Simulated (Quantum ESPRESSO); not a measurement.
# HfGe (Pm-3m) in Quantum ESPRESSO: further runs

One crystal, HfGe, is run at these levels: PBEsol, PBE, PBE+D2; tasks: Wannier functions, phonons.

Program: Quantum ESPRESSO 7.5. These are calculated values, not measurements. Logs are shortened: lines on timing, memory, paths and dates and some standing lists are left out, and cuts for length are marked.

## (1) The structure

It takes space group Pm-3m (No. 221, cubic). The conventional cell has a = 3.596 Å, b = 3.596 Å, c = 3.596 Å, α = 90.00°, β = 90.00°, γ = 90.00°. Hf (site symmetry m-3m) has 8 Ge at 3.11 Å as nearest neighbours. Ge (site symmetry m-3m) has 8 Hf at 3.11 Å as nearest neighbours.

The cell was built by a generator and needn't be a form met in nature.

## (2) Wannier functions, PBEsol

File pw.in:

```
&CONTROL
  calculation = 'scf'
  prefix = 'pwscf'
  outdir = './tmp'
  pseudo_dir = './pseudo'
  tprnfor = .true.
  tstress = .true.
  disk_io = 'low'
/
&SYSTEM
  ibrav = 0
  nat = 2
  ntyp = 2
  ecutwfc = 45
  ecutrho = 360
  nbnd = 20
  occupations = 'smearing'
  smearing = 'fd'
  degauss = 0.00367493
/
&ELECTRONS
  conv_thr = 4d-10
  electron_maxstep = 120
  mixing_beta = 0.5
/
ATOMIC_SPECIES
Hf   178.4900 hf_pbesol_v1.uspp.F.UPF
Ge    72.6300 ge_pbesol_v1.4.uspp.F.UPF
CELL_PARAMETERS angstrom
   3.5957693100    0.0000000000    0.0000000000
   0.0000000000    3.5957693100    0.0000000000
   0.0000000000    0.0000000000    3.5957693100
ATOMIC_POSITIONS angstrom
Hf     0.0000000000    0.0000000000    0.0000000000
Ge     1.7978846550    1.7978846550    1.7978846550
K_POINTS automatic
6 6 6 0 0 0
```

File nscf.in:

```
&CONTROL
  calculation = 'nscf'
  prefix = 'pwscf'
  outdir = './tmp'
  pseudo_dir = './pseudo'
  disk_io = 'low'
/
&SYSTEM
  ibrav = 0
  nat = 2
  ntyp = 2
  ecutwfc = 45
  ecutrho = 360
  nbnd = 31
  occupations = 'smearing'
  smearing = 'fd'
  degauss = 0.00367493
  nosym = .true.
  noinv = .true.
/
&ELECTRONS
  conv_thr = 1d-09
  electron_maxstep = 120
  mixing_beta = 0.5
  diago_full_acc = .true.
/
ATOMIC_SPECIES
Hf   178.4900 hf_pbesol_v1.uspp.F.UPF
Ge    72.6300 ge_pbesol_v1.4.uspp.F.UPF
CELL_PARAMETERS angstrom
   3.5957693100    0.0000000000    0.0000000000
   0.0000000000    3.5957693100    0.0000000000
   0.0000000000    0.0000000000    3.5957693100
ATOMIC_POSITIONS angstrom
Hf     0.0000000000    0.0000000000    0.0000000000
Ge     1.7978846550    1.7978846550    1.7978846550
K_POINTS crystal
64
  0.00000000   0.00000000   0.00000000 1.56250000e-02
  0.00000000   0.00000000   0.25000000 1.56250000e-02
  0.00000000   0.00000000   0.50000000 1.56250000e-02
  0.00000000   0.00000000   0.75000000 1.56250000e-02
  0.00000000   0.25000000   0.00000000 1.56250000e-02
  0.00000000   0.25000000   0.25000000 1.56250000e-02
[... 56 lines left out ...]
  0.75000000   0.75000000   0.50000000 1.56250000e-02
  0.75000000   0.75000000   0.75000000 1.56250000e-02
```

File pw2wan.in:

```
&INPUTPP
  prefix = 'pwscf'
  outdir = './tmp'
  seedname = 'w'
  write_mmn = .true.
  write_amn = .true.
/
```

File bands.in:

```
&CONTROL
  calculation = 'bands'
  prefix = 'pwscf'
  outdir = './tmp'
  pseudo_dir = './pseudo'
  disk_io = 'low'
/
&SYSTEM
  ibrav = 0
  nat = 2
  ntyp = 2
  ecutwfc = 45
  ecutrho = 360
  nbnd = 31
  occupations = 'smearing'
  smearing = 'fd'
  degauss = 0.00367493
/
&ELECTRONS
  conv_thr = 1d-08
  electron_maxstep = 120
  mixing_beta = 0.5
  diago_full_acc = .true.
/
ATOMIC_SPECIES
Hf   178.4900 hf_pbesol_v1.uspp.F.UPF
Ge    72.6300 ge_pbesol_v1.4.uspp.F.UPF
CELL_PARAMETERS angstrom
   3.5957693100    0.0000000000    0.0000000000
   0.0000000000    3.5957693100    0.0000000000
   0.0000000000    0.0000000000    3.5957693100
ATOMIC_POSITIONS angstrom
Hf     0.0000000000    0.0000000000    0.0000000000
Ge     1.7978846550    1.7978846550    1.7978846550
K_POINTS crystal
71
  0.00000000   0.00000000   0.00000000 1
  0.00000000   0.05555600   0.00000000 1
  0.00000000   0.11111100   0.00000000 1
  0.00000000   0.16666700   0.00000000 1
  0.00000000   0.22222200   0.00000000 1
  0.00000000   0.27777800   0.00000000 1
[... 63 lines left out ...]
  0.50000000   0.50000000   0.44444400 1
  0.50000000   0.50000000   0.50000000 1
```

File w.win:

```
num_wann = 13
num_bands = 22
guiding_centres = true
dis_froz_max = 13.13
dis_num_iter = 600
dis_mix_ratio = 0.5
dis_conv_tol = 1.0d-9
num_iter = 1200
conv_tol = 1.0d-8
conv_window = 4
num_print_cycles = 200
fermi_energy = 11.1304
bands_plot = true
write_hr = true
mp_grid = 4 4 4
exclude_bands = 1-9
begin projections
Hf: s;p;d
Ge: s;p
end projections
begin unit_cell_cart
ang
  3.5957693100   0.0000000000   0.0000000000
  0.0000000000   3.5957693100   0.0000000000
  0.0000000000   0.0000000000   3.5957693100
end unit_cell_cart
begin atoms_frac
Hf   0.0000000000   0.0000000000   0.0000000000
Ge   0.5000000000   0.5000000000   0.5000000000
end atoms_frac
begin kpoint_path
G   0.0000000000   0.0000000000   0.0000000000  X   0.0000000000   0.5000000000   0.0000000000
X   0.0000000000   0.5000000000   0.0000000000  M   0.5000000000   0.5000000000   0.0000000000
M   0.5000000000   0.5000000000   0.0000000000  G   0.0000000000   0.0000000000   0.0000000000
G   0.0000000000   0.0000000000   0.0000000000  R   0.5000000000   0.5000000000   0.5000000000
R   0.5000000000   0.5000000000   0.5000000000  X   0.0000000000   0.5000000000   0.0000000000
M   0.5000000000   0.5000000000   0.0000000000  R   0.5000000000   0.5000000000   0.5000000000
end kpoint_path
bands_num_points = 9
begin kpoints
  0.00000000   0.00000000   0.00000000
  0.00000000   0.00000000   0.25000000
  0.00000000   0.00000000   0.50000000
  0.00000000   0.00000000   0.75000000
  0.00000000   0.25000000   0.00000000
  0.00000000   0.25000000   0.25000000
[... 56 lines left out ...]
  0.75000000   0.75000000   0.50000000
  0.75000000   0.75000000   0.75000000
end kpoints
```

Potentials or basis: GBRV 1.5 PBEsol.

The run is started by

```console
$ OMP_NUM_THREADS=1 pw.x -in pw.in > pw.out
$ OMP_NUM_THREADS=1 pw.x -in nscf.in > nscf.out
$ wannier90.x -pp w
$ OMP_NUM_THREADS=1 pw2wannier90.x -in pw2wan.in > pw2wan.out
$ wannier90.x w
$ OMP_NUM_THREADS=1 pw.x -in bands.in > bands.out
```

pw.out:

```text
This program is part of the open-source Quantum ESPRESSO suite
     for quantum simulation of materials; please cite
[... 9 lines left out ...]
     --------------------
     sticks:   dense  smooth     PW     G-vecs:    dense   smooth      PW
     Sum        1321     665    213                36257    12893    2205

     Using Slab Decomposition

     bravais-lattice index     =            0
     lattice parameter (alat)  =       6.7950  a.u.
     unit-cell volume          =     313.7416 (a.u.)^3
     number of atoms/cell      =            2
     number of atomic types    =            2
     number of electrons       =        26.00
     number of Kohn-Sham states=           20
     kinetic-energy cutoff     =      45.0000  Ry
     charge density cutoff     =     360.0000  Ry
     scf convergence threshold =      4.0E-10
     mixing beta               =       0.5000
     number of iterations used =            8  plain     mixing
     Exchange-correlation= SLA  PW   PSX  PSC
                           (   1   4  10   8   0   0   0)

     celldm(1)=   6.795019  celldm(2)=   0.000000  celldm(3)=   0.000000
     celldm(4)=   0.000000  celldm(5)=   0.000000  celldm(6)=   0.000000

     crystal axes: (cart. coord. in units of alat)
               a(1) = (   1.000000   0.000000   0.000000 )
               a(2) = (   0.000000   1.000000   0.000000 )
               a(3) = (   0.000000   0.000000   1.000000 )

     reciprocal axes: (cart. coord. in units 2 pi/alat)
               b(1) = (  1.000000  0.000000  0.000000 )
               b(2) = (  0.000000  1.000000  0.000000 )
               b(3) = (  0.000000  0.000000  1.000000 )

     PseudoPot. # 1 for Hf read from file:
     hf_pbesol_v1.uspp.F.UPF
     Pseudo is Ultrasoft + core correction, Zval = 12.0
     Generated by new atomic code, or converted to UPF format
     Using radial grid of  921 points,  8 beta functions with:
                l(1) =   0
                l(2) =   0
                l(3) =   0
                l(4) =   1
                l(5) =   1
                l(6) =   2
                l(7) =   2
                l(8) =   3
     Q(r) pseudized with  6 coefficients,  rinner =    1.200   1.200   1.200
                                                       1.200   1.200   1.200
                                                       1.200

     PseudoPot. # 2 for Ge read from file:
     ge_pbesol_v1.4.uspp.F.UPF
     Pseudo is Ultrasoft + core correction, Zval = 14.0
     Generated by new atomic code, or converted to UPF format
     Using radial grid of  873 points,  6 beta functions with:
                l(1) =   0
                l(2) =   0
                l(3) =   1
                l(4) =   1
                l(5) =   2
                l(6) =   2
     Q(r) pseudized with  8 coefficients,  rinner =    1.400   1.400   1.400
                                                       1.400   1.400

     atomic species   valence    mass     pseudopotential
     Hf               12.00   178.49000     Hf( 1.00)
     Ge               14.00    72.63000     Ge( 1.00)

     48 Sym. Ops., with inversion, found

   Cartesian axes

     site n.     atom                  positions (alat units)
         1        Hf     tau(   1) = (   0.0000000   0.0000000   0.0000000  )
         2        Ge     tau(   2) = (   0.5000000   0.5000000   0.5000000  )

     number of k points=    20  Fermi-Dirac smearing, width (Ry)=  0.0037
                       cart. coord. in units 2pi/alat
        k(    1) = (   0.0000000   0.0000000   0.0000000), wk =   0.0092593
        k(    2) = (   0.0000000   0.0000000   0.1666667), wk =   0.0555556
        k(    3) = (   0.0000000   0.0000000   0.3333333), wk =   0.0555556
        k(    4) = (   0.0000000   0.0000000  -0.5000000), wk =   0.0277778
        k(    5) = (   0.0000000   0.1666667   0.1666667), wk =   0.1111111
        k(    6) = (   0.0000000   0.1666667   0.3333333), wk =   0.2222222
[... 12 lines left out ...]
        k(   19) = (   0.3333333  -0.5000000  -0.5000000), wk =   0.0555556
        k(   20) = (  -0.5000000  -0.5000000  -0.5000000), wk =   0.0092593

     Dense  grid:    36257 G-vectors     FFT dimensions: (  45,  45,  45)

     Smooth grid:    12893 G-vectors     FFT dimensions: (  30,  30,  30)

     Check: negative core charge=   -0.000002

     Initial potential from superposition of free atoms

     starting charge      23.9992, renormalised to      26.0000

     negative rho (up, down):  1.165E-01 0.000E+00
     Starting wfcs are   22 randomized atomic wfcs

     Self-consistent Calculation

     iteration #  1     ecut=    45.00 Ry     beta= 0.50
     Davidson diagonalization with overlap
     ethr =  1.00E-02,  avg # of iterations =  3.2

     negative rho (up, down):  1.110E-01 0.000E+00

     total energy              =    -370.49997973 Ry
     estimated scf accuracy    <       4.09619210 Ry

     iteration #  2     ecut=    45.00 Ry     beta= 0.50
     Davidson diagonalization with overlap
     ethr =  1.00E-02,  avg # of iterations =  2.0

     negative rho (up, down):  1.114E-01 0.000E+00

     total energy              =    -371.62810029 Ry
     estimated scf accuracy    <       0.32805787 Ry
[... 55 lines left out ...]
     iteration #  9     ecut=    45.00 Ry     beta= 0.50
     Davidson diagonalization with overlap
     ethr =  8.96E-11,  avg # of iterations =  3.1

     negative rho (up, down):  1.128E-01 0.000E+00

     total energy              =    -371.72154226 Ry
     estimated scf accuracy    <       0.00000003 Ry

     iteration # 10     ecut=    45.00 Ry     beta= 0.50
     Davidson diagonalization with overlap
     ethr =  8.96E-11,  avg # of iterations =  2.0

     negative rho (up, down):  1.128E-01 0.000E+00

     End of self-consistent calculation

          k = 0.0000 0.0000 0.0000 (  1575 PWs)   bands (ev):

   -51.6600 -20.1620 -20.1620 -20.1620 -13.0884 -13.0884 -13.0827 -13.0827
   -13.0827   0.7803  10.0746  10.0746  12.5224  12.5224  12.5224  13.8191
    13.8943  13.8943  13.8943  21.1275

          k = 0.0000 0.0000 0.1667 (  1599 PWs)   bands (ev):

   -51.6592 -20.1919 -20.1597 -20.1597 -13.0882 -13.0842 -13.0834 -13.0834
   -13.0825   1.1078   9.0763  10.2246  11.8135  11.8135  11.9310  13.9509
    14.8377  14.8377  15.7061  19.8275

          k = 0.0000 0.0000 0.3333 (  1594 PWs)   bands (ev):

   -51.6576 -20.2508 -20.1550 -20.1550 -13.0877 -13.0846 -13.0846 -13.0822
   -13.0758   1.9879   6.8410  10.5677  11.0458  11.0458  13.3300  14.0685
    16.4081  16.4081  17.0415  18.1324
[... 25 lines left out ...]
          k = 0.0000 0.3333 0.3333 (  1614 PWs)   bands (ev):

   -51.6551 -20.2418 -20.2395 -20.1474 -13.0899 -13.0863 -13.0852 -13.0816
   -13.0693   2.7664   7.5071   8.7221  11.0645  11.6814  12.7859  13.8408
    14.5117  16.0010  16.2831  19.8218

          k = 0.0000 0.3333-0.5000 (  1594 PWs)   bands (ev):

   -51.6543 -20.2688 -20.2371 -20.1448 -13.0916 -13.0870 -13.0861 -13.0807
   -13.0660   3.1238   7.1735   8.9553  10.5759  11.7883  12.7940  14.2540
    14.9031  15.4011  15.4956  19.3759

          k = 0.0000-0.5000-0.5000 (  1628 PWs)   bands (ev):

   -51.6535 -20.2651 -20.2651 -20.1422 -13.0938 -13.0876 -13.0876 -13.0795
   -13.0631   3.2867   8.4449   8.4449   9.4091  12.4804  12.4804  13.8512
    14.3601  15.2464  15.5203  20.2645

          k = 0.1667 0.1667 0.1667 (  1593 PWs)   bands (ev):

   -51.6576 -20.1883 -20.1854 -20.1854 -13.0845 -13.0845 -13.0842 -13.0818
   -13.0818   1.6997   9.4223   9.5303   9.5303  12.1442  12.1442  14.2270
    14.9085  14.9085  18.2494  20.9479

          k = 0.1667 0.1667 0.3333 (  1594 PWs)   bands (ev):

   -51.6559 -20.2442 -20.1815 -20.1804 -13.0873 -13.0856 -13.0844 -13.0815
   -13.0735   2.4398   7.4275   9.6321  10.4422  11.3907  12.6959  14.0027
    14.9705  16.4511  17.2901  19.6923

          k = 0.1667 0.1667-0.5000 (  1596 PWs)   bands (ev):

   -51.6551 -20.2728 -20.1786 -20.1778 -13.0888 -13.0861 -13.0845 -13.0814
   -13.0694   2.9967   6.3964   9.6508  11.0864  11.1858  12.7284  14.0888
    15.0785  16.9333  17.3904  19.1483

          k = 0.1667 0.3333 0.3333 (  1607 PWs)   bands (ev):

   -51.6543 -20.2386 -20.2367 -20.1756 -13.0898 -13.0867 -13.0861 -13.0774
   -13.0692   2.9859   7.8775   8.5942  10.4235  11.4899  12.5752  13.4641
    15.0908  15.6848  17.2360  19.5759

          k = 0.1667 0.3333-0.5000 (  1602 PWs)   bands (ev):

   -51.6535 -20.2656 -20.2343 -20.1729 -13.0913 -13.0872 -13.0867 -13.0766
   -13.0658   3.3479   7.3934   8.7081  10.8835  11.2828  12.4372  13.0122
    15.1960  15.9645  16.9303  19.7701

          k = 0.1667-0.5000-0.5000 (  1616 PWs)   bands (ev):

   -51.6527 -20.2621 -20.2621 -20.1702 -13.0925 -13.0878 -13.0878 -13.0753
   -13.0630   3.5621   8.2187   8.2187  10.0544  11.3178  12.8120  12.8120
    15.2741  15.5766  16.4311  19.7313

          k = 0.3333 0.3333 0.3333 (  1580 PWs)   bands (ev):

   -51.6527 -20.2326 -20.2309 -20.2309 -13.0900 -13.0875 -13.0875 -13.0691
   -13.0691   3.5376   8.3316   8.3316   9.2004  12.2562  12.4417  12.4417
    16.2013  16.2013  16.6524  19.1756

          k = 0.3333 0.3333-0.5000 (  1604 PWs)   bands (ev):

   -51.6519 -20.2593 -20.2290 -20.2282 -13.0905 -13.0879 -13.0878 -13.0690
   -13.0650   3.9193   7.7247   8.1999   9.6058  11.6940  12.4454  13.2327
    15.3624  17.0840  17.3883  17.6978

          k = 0.3333-0.5000-0.5000 (  1608 PWs)   bands (ev):

   -51.6511 -20.2562 -20.2562 -20.2257 -13.0899 -13.0884 -13.0884 -13.0669
   -13.0628   4.3225   7.8248   7.8248   8.8865  11.8890  13.5433  13.5433
    15.3303  15.6730  17.5705  18.9437

          k =-0.5000-0.5000-0.5000 (  1568 PWs)   bands (ev):

   -51.6503 -20.2531 -20.2531 -20.2531 -13.0886 -13.0886 -13.0886 -13.0627
   -13.0627   4.9810   7.6490   7.6490   7.6490  14.0016  14.0016  14.0016
    15.3589  15.3589  16.4648  17.8622

     the Fermi energy is    11.1304 ev

!    total energy              =    -371.72154227 Ry
     estimated scf accuracy    <          9.3E-11 Ry
     smearing contrib. (-TS)   =      -0.00219947 Ry
     internal energy E=F+TS    =    -371.71934280 Ry

     The total energy is F=E-TS. E is the sum of the following terms:
     one-electron contribution =    -148.64278652 Ry
     hartree contribution      =      91.18995065 Ry
     xc contribution           =    -132.64352809 Ry
     ewald contribution        =    -181.62297884 Ry

     convergence has been achieved in  10 iterations

     negative rho (up, down):  1.128E-01 0.000E+00

     Forces acting on atoms (cartesian axes, Ry/au):

     atom    1 type  1   force =     0.00000000    0.00000000    0.00000000
     atom    2 type  2   force =     0.00000000    0.00000000    0.00000000

     Total force =     0.000000     Total SCF correction =     0.000000

     Computing stress (Cartesian axis) and pressure

     negative rho (up, down):  1.128E-01 0.000E+00
          total   stress  (Ry/bohr**3)                   (kbar)     P=     -192.88
  -0.00131120   0.00000000   0.00000000         -192.88        0.00        0.00
   0.00000000  -0.00131120   0.00000000            0.00     -192.88        0.00
   0.00000000   0.00000000  -0.00131120            0.00        0.00     -192.88

=------------------------------------------------------------------------------=
   JOB DONE.
=------------------------------------------------------------------------------=
```

Wall time 1.7 min (1 thread of Arm Neoverse V2, shared host); peak memory 0.29 GiB.

Results:

```
Free energy                   : -5057.5292 eV
Pressure                      : -19.3 GPa
Band gap on the k mesh        : none (metal or under the smearing width)
Total Wannier spread          : 19.98 Å² over 13 functions
RMS miss of the Wannier bands : 0.021 eV
```

Levels at the corners of the path, in eV from the Fermi level:
| point | band 11 | band 12 | band 13 | band 14 | band 15 | band 16 |
| --- | --- | --- | --- | --- | --- | --- |
| Γ | -1.06 | -1.06 | 1.39 | 1.39 | 1.39 | 2.69 |
| X | -5.55 | -0.37 | -0.37 | -0.36 | 3.00 | 3.83 |
| M | -2.69 | -2.69 | -1.72 | 1.35 | 1.35 | 2.72 |
| Γ | -1.06 | -1.06 | 1.39 | 1.39 | 1.39 | 2.69 |
| R | -3.48 | -3.48 | -3.48 | 2.87 | 2.87 | 2.87 |
| X | -5.55 | -0.37 | -0.37 | -0.36 | 3.00 | 3.83 |
| M | -2.69 | -2.69 | -1.72 | 1.35 | 1.35 | 2.72 |
| R | -3.48 | -3.48 | -3.48 | 2.87 | 2.87 | 2.87 |

Wannier functions:
```
function  nearest atom  distance (Å)  spread (Å²)  on-site energy from the reference level (eV)
       1          1 Hf          0.71         1.64                                          3.42
       2          1 Hf          0.81         1.66                                          3.77
       3          1 Hf          0.80         1.65                                          3.81
       4          1 Hf          0.70         1.64                                          3.46
       5          1 Hf          0.80         1.63                                          3.76
       6          1 Hf          0.70         1.65                                          3.47
       7          1 Hf          0.84         1.66                                          3.87
       8          1 Hf          0.80         1.62                                          3.77
       9          1 Hf          0.84         1.66                                          3.86
      10          2 Ge          0.55         1.29                                          1.19
      11          2 Ge          0.55         1.30                                          1.29
      12          2 Ge          0.55         1.29                                          1.34
      13          2 Ge          0.55         1.30                                          1.27
```

Parts of the spread (Å²): invariant 15.50, diagonal 0.012, off-diagonal 4.48, total 19.98. Against the direct bands the interpolation misses by 21 meV (root mean square) and 103 meV at most, for states up to 1 eV over the reference level.

Caveat: spin-orbit coupling is left out, which moves the levels of the heavy elements; the Wannier minimisation didn't converge.

(Continued in part 2 of 4.)
